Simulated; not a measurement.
The calculation used DFT PBE, scalar-relativistic, plane waves, PAW. All cells share a 420 eV cutoff and Γ-centred k meshes spaced at most about 0.3 Å⁻¹ (2π included). No spin polarisation.

These are static total energies at zero pressure.

Two relaxed structures of Ga2PtS4:

A.

```cif
data_structure
_symmetry_space_group_name_H-M 'P3m1'
_symmetry_Int_Tables_number 156
_cell_length_a 3.6018
_cell_length_b 3.6018
_cell_length_c 15.1229
_cell_angle_alpha 90.000
_cell_angle_beta 90.000
_cell_angle_gamma 120.000
_cell_volume 169.90
loop_
_atom_site_label
_atom_site_type_symbol
_atom_site_symmetry_multiplicity
_atom_site_Wyckoff_symbol
_atom_site_fract_x
_atom_site_fract_y
_atom_site_fract_z
_atom_site_occupancy
Ga1 Ga 1 b 0.33333 0.66667 0.41832 1
Ga2 Ga 1 b 0.33333 0.66667 0.58169 1
Pt1 Pt 1 a 0.00000 0.00000 0.99999 1
S1 S 1 c 0.66667 0.33333 0.91973 1
S2 S 1 b 0.33333 0.66667 0.08025 1
S3 S 1 a 0.00000 0.00000 0.34582 1
S4 S 1 a 0.00000 0.00000 0.65419 1
```

B.

```cif
data_structure
_symmetry_space_group_name_H-M 'P-3m1'
_symmetry_Int_Tables_number 164
_cell_length_a 3.6071
_cell_length_b 3.6071
_cell_length_c 15.5243
_cell_angle_alpha 90.000
_cell_angle_beta 90.000
_cell_angle_gamma 120.000
_cell_volume 174.93
loop_
_atom_site_label
_atom_site_type_symbol
_atom_site_symmetry_multiplicity
_atom_site_Wyckoff_symbol
_atom_site_fract_x
_atom_site_fract_y
_atom_site_fract_z
_atom_site_occupancy
Ga1 Ga 2 c 0.00000 0.00000 0.57943 1
Pt1 Pt 1 a 0.00000 0.00000 0.00000 1
S1 S 2 d 0.66667 0.33333 0.92201 1
S2 S 2 d 0.33333 0.66667 0.64987 1
```

Question: Which form is favoured at zero pressure, and by what margin per atom?

Answer: A is lower, by 3 meV/atom. A has space group P3m1 (No. 156), 24.3 Å³/atom and a gap of 1.53 eV on its mesh; B has space group P-3m1 (No. 164), 25.0 Å³/atom and a gap of 1.54 eV. In A, Ga on its first site is surrounded by 3 S at 2.35 Å and 1 Ga at 2.47 Å; Pt is surrounded by 6 S at 2.41 Å; around S on its first site lie 3 Pt at 2.41 Å; 4 more sites not described. In B, Ga is surrounded by 3 S at 2.35 Å and 1 Ga at 2.47 Å; Pt is surrounded by 6 S at 2.41 Å; S on its first site has 3 Pt at 2.41 Å; 1 more site not described. Both come from invented guesses.

No dispersion correction is applied, so the spacing and binding between layers, chains or molecules are poorly described (P3m1, P-3m1), and this can change margins and order among such cells. These runs have no spin–orbit coupling, which can matter for Pt. Kohn–Sham gaps at this level usually fall short of measured ones. Cells relaxed within their symmetry can be saddle points.
